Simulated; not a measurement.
# PtS (zincblende): equation of state

One table from this session's results is given with a row withheld; the runs are named, their logs left out.

Method: DFT PBE, scalar-relativistic, plane waves, PAW.

1 further run of the same task is left out (set aside as unsound or not needed). Runs told in other sessions of the task aren't counted.

### The system as given

Symmetry: F-43m, No. 216, cubic system. The conventional cell has a = 5.416 Å, b = 5.416 Å, c = 5.416 Å, α = 90.00°, β = 90.00°, γ = 90.00°. Pt (site symmetry -43m) is surrounded by 4 S at 2.35 Å. S (site symmetry -43m) has 4 Pt at 2.35 Å in its first shell of neighbours.

As a file:

```cif
data_structure
_symmetry_space_group_name_H-M 'P 1'
_symmetry_Int_Tables_number 1
_cell_length_a 3.8299
_cell_length_b 3.8299
_cell_length_c 3.8299
_cell_angle_alpha 60.000
_cell_angle_beta 60.000
_cell_angle_gamma 60.000
_cell_volume 39.72
loop_
_atom_site_label
_atom_site_type_symbol
_atom_site_fract_x
_atom_site_fract_y
_atom_site_fract_z
_atom_site_occupancy
Pt1 Pt 0.00000 0.00000 0.00000 1
S1 S 0.25000 0.25000 0.25000 1
```

This cell comes from an earlier session at PBE: 19.862 Å³/atom at -0.03 GPa, on a 10×10×10 mesh.

Volume factors to run: 0.980, 1.020, 0.960, 1.040, 1.070, 1.100, 0.945.

The first run:

Input file input.yaml:

```yaml
crystal:
  lattice:
    - [0.0, 2.6899614384, 2.6899614384]
    - [2.6899614384, 0.0, 2.6899614384]
    - [2.6899614384, 2.6899614384, 0.0]
  atoms:
    - { symbol: Pt, position: [0.0, 0.0, 0.0], spin: 0.05 }
    - { symbol: S, position: [0.25, 0.25, 0.25] }
basis:
  ecutwfc: 420
  ecutrho_ratio: 4
kpoints:
  mp_grid: { grid: [10, 10, 10] }
hamiltonian:
  xc: pbe
scf:
  occupations: { method: gaussian, width: 0.05 }
output:
  forces: true
  stress: true
  eigenvalues: true
  populations: true
magnetization:
  spin_polarized: true
```

On the command line:

```bash
> dft run input.yaml --threads 2 --pin off --max-ram 2662MiB --backend cpu --events-out ev --progress --plain --runs-dir out
```

Among the steps run: At 0.980 of the relaxed volume; Volume × 1.020; Volume × 0.960; Scaling the volume by 1.040; At 1.070 of the relaxed volume; At 1.100 of the relaxed volume; At 0.945 of the relaxed volume.

One of the session's tables, all rows but one given; the rest of the session is left out.

It belongs to the step «The fit». 

| volume (Å³/atom) | energy (meV/atom) | pressure (GPa) |
| --- | --- | --- |
| 18.769 | 23.68 | 7.41 |
| 19.067 | 12.09 | 5.13 |
| 19.464 | 2.87 | 2.39 |
| 19.862 | 0.00 | -0.03 |
| 20.259 | 2.77 | -2.18 |
| 20.656 | 10.57 | -4.09 |
| 21.252 | ? | ? |
| 21.848 | 58.85 | -8.60 |

**Question.** Estimate the row for volume (Å³/atom) = 21.252.

Worked estimate for «energy (meV/atom)». A straight line through the neighbours (20.656, 10.57) and (21.848, 58.85) gives 10.57 + (58.85 − 10.57) × (21.252 − 20.656) / (21.848 − 20.656) = 34.71; a parabola fitted to 3 rows on both sides gives 30.05.

**Answer.** energy (meV/atom): 30.50; pressure (GPa): -6.56. In «energy (meV/atom)» the line misses by +4.21 and the parabola by -0.45.

Limits of these values: Warnings in the runs' records: seeded moment not kept.

Timing: 8 of the runs behind this (inputs of 2 atoms) took 3.8 to 22 s of wall time each (median 4 s), on 2 threads of Arm Neoverse V2. The hosts were shared, so the times are rough. The program was a development build.
